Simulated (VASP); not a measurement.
# From VASP inputs to the unnamed code: AlAs (strained zincblende)

INCAR

```
SIGMA = 0.02
NELM = 120
LCHARG = .FALSE.
PREC = Accurate
ENCUT = 520
LASPH = .TRUE.
LWAVE = .FALSE.
NBANDS = 11
LREAL = .FALSE.
GGA = PE
IBRION = -1
NSW = 0
EDIFF = 1E-7
ISIF = 2
ISMEAR = -1
```

KPOINTS

```
KPOINTS created by Atomic Simulation Environment
0
Gamma
8 8 8
0 0 0
```

KPOINTS_OPT

```
special points
6
Reciprocal
0.0000000000 0.0000000000 0.0000000000 1
-0.5000000000 -0.5000000000 0.0000000000 1
-0.3750000000 -0.3750000000 0.2500000000 1
-0.3750000000 0.0000000000 0.3750000000 1
0.0000000000 0.0000000000 0.5000000000 1
-0.5000000000 -0.2500000000 0.2500000000 1
```

POSCAR

```
Al As
 1.0000000000000000
     0.0000000000000000    2.8673138841000001    2.8117172128000001
     2.8673138841000001    0.0000000000000000    2.8117172128000001
     2.8673138841000001    2.8673138841000001    0.0000000000000000
 Al  As
   1   1
Cartesian
  0.0000000000000000  0.0000000000000000  0.0000000000000000
  1.4336569420499998  1.4336569420499998  1.4058586063999998
```

VASP ran with the recommended PBE PAW datasets (8 valence electrons in the cell).

Question: Write an unnamed-code input for this cell and level of theory.

Answer: 

```yaml
crystal:
  lattice:
    - [0.0, 2.8673138841, 2.8117172128]
    - [2.8673138841, 0.0, 2.8117172128]
    - [2.8673138841, 2.8673138841, 0.0]
  atoms:
    - { symbol: Al, position: [0.0, 0.0, 0.0] }
    - { symbol: As, position: [0.25, 0.25, 0.25] }
kpoints:
  mp_grid: { grid: [8, 8, 8] }
  band_path:
    path:
      - [0.0, 0.0, 0.0]
      - [-0.5, -0.5, 0.0]
      - [-0.375, -0.375, 0.25]
      - [-0.375, 0.0, 0.375]
      - [0.0, 0.0, 0.5]
      - [-0.5, -0.25, 0.25]
    npoints: 1
hamiltonian:
  xc: pbe
scf:
  occupations: { method: fermi_dirac, width: 0.02 }
  n_extra_bands: 4
output:
  forces: true
  stress: true
  eigenvalues: true
```

Other inputs would serve too.

|  | VASP | unnamed code |
| --- | --- | --- |
| gap between bands v and c | 1.35 eV | 1.36 eV |
| least direct gap | 1.84 eV | 1.84 eV |
| pressure | 1.3 GPa | 1.1 GPa |

Datasets and cutoffs are each program's own. VASP's cell holds 8 valence electrons and the unnamed code's 18. The unnamed code's stress includes a Pulay correction; VASP's doesn't.

Time and hardware: the PBE single point behind this (2 atoms in its input) took 32 s (wall time) on one MPI rank of Intel Xeon Platinum 8488C. The command was `mpirun -np 1 vasp_std`. The host was shared, so the time is rough.
